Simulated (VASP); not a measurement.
# NaH: RPA pressure from two volumes

NaH, Pm-3m (no. 221), 2 atoms in the cell. PBE, RPA total energies; PAW potentials Na_sv_GW, H_GW (PBE set).

Long-wave limit: k.p perturbation theory (LOPTICS); k mesh of the exchange step: 6 × 6 × 6; Volumes (share of the given one): 0.97, 1.03.

## Input

INCAR.step1:
```
SYSTEM = NaH
ISMEAR   = 0              ! smearing method
SIGMA    = 0.05           ! smearing width, eV
EDIFF    = 1E-8           ! SCF threshold, eV
PREC     = Accurate       ! precision mode
LASPH    = .TRUE.         ! aspherical terms in the spheres
LREAL    = .FALSE.        ! projectors in reciprocal space
LCHARG   = .FALSE.        ! write CHGCAR
ENCUT    = 400            ! plane-wave cutoff, eV
GGA      = PE             ! functional
LWAVE    = .TRUE.         ! write WAVECAR
ALGO     = Normal         ! electronic algorithm
KPAR     = 4             
```

INCAR.step2, as INCAR.step1 but for:
```
- LWAVE = .TRUE.
- ALGO = Normal
+ ALGO = Eigenval
+ NELM = 1
+ LWAVE = .FALSE.
+ PRECFOCK = Fast
+ LHFCALC = .TRUE.
+ AEXX = 1.0
+ ALDAC = 0.0
+ AGGAC = 0.0
+ HFRCUT = -1
```

INCAR.step3:
```
SYSTEM = NaH
ISMEAR   = 0              ! smearing method
SIGMA    = 0.05           ! smearing width, eV
EDIFF    = 1E-8           ! SCF threshold, eV
PREC     = Accurate       ! precision mode
LASPH    = .TRUE.         ! aspherical terms in the spheres
LREAL    = .FALSE.        ! projectors in reciprocal space
LCHARG   = .FALSE.        ! write CHGCAR
ENCUT    = 400            ! plane-wave cutoff, eV
GGA      = PE             ! functional
ALGO     = ACFDT          ! electronic algorithm
NOMEGA   = 12             ! frequency points
LWAVE    = .FALSE.        ! write WAVECAR
PRECFOCK = Fast         
LOPTICS  = .TRUE.         ! frequency-dependent dielectric function
```

KPOINTS.step1:
```
k-points
0
Gamma
  6 6 6
```

KPOINTS.step3:
```
Automatic mesh
0
Gamma
  5 5 5
  0 0 0
```

POSCAR.step1:
```
NaH
1.0
    2.9252722217      0.0000000000      0.0000000000
    0.0000000000      2.9252722217      0.0000000000
    0.0000000000      0.0000000000      2.9252722217
Na H
1 1
Direct
    0.0000000000      0.0000000000      0.0000000000
    0.5000000000      0.5000000000      0.5000000000
```

POSCAR.step4:
```
NaH
1.0
    2.9843845564      0.0000000000      0.0000000000
    0.0000000000      2.9843845564      0.0000000000
    0.0000000000      0.0000000000      2.9843845564
Na H
1 1
Direct
    0.0000000000      0.0000000000      0.0000000000
    0.5000000000      0.5000000000      0.5000000000
```

Commands (each step's output is kept before the next begins):
```
cat potpaw_PBE.64/Na_sv_GW/POTCAR potpaw_PBE.64/H_GW/POTCAR > POTCAR
cp INCAR.step1 INCAR
cp KPOINTS.step1 KPOINTS
cp POSCAR.step1 POSCAR
mpirun -np 4 vasp_std > vasp.out
cp INCAR.step2 INCAR
mpirun -np 4 vasp_std > vasp.out
rm WAVECAR CHG
cp INCAR.step3 INCAR
cp KPOINTS.step3 KPOINTS
mpirun -np 4 vasp_std > vasp.out
rm WAVECAR CHG WAVEDER
cp INCAR.step1 INCAR
cp KPOINTS.step1 KPOINTS
cp POSCAR.step4 POSCAR
mpirun -np 4 vasp_std > vasp.out
cp INCAR.step2 INCAR
mpirun -np 4 vasp_std > vasp.out
rm WAVECAR CHG
cp INCAR.step3 INCAR
cp KPOINTS.step3 KPOINTS
mpirun -np 4 vasp_std > vasp.out
```

## Result

- RPA pressure (GPa): -0.6
- Volumes (Å³/atom): 12.516, 13.290
- Energy, smaller less larger volume (meV/atom): -2.8
- Pressure with exact exchange and no correlation (GPa): 1.6
- Pressure from correlation alone (GPa): -2.1
- Pressure in PBE (GPa): 0.4

The pressure is the energy difference between the two volumes (0.97 and 1.03 of the given one) over their difference.

VASP 6.6.1 took 425 s on 4 cores (Intel Xeon Platinum 8259CL @ 2.50GHz (Skylake/Cascade Lake)), a shared host.
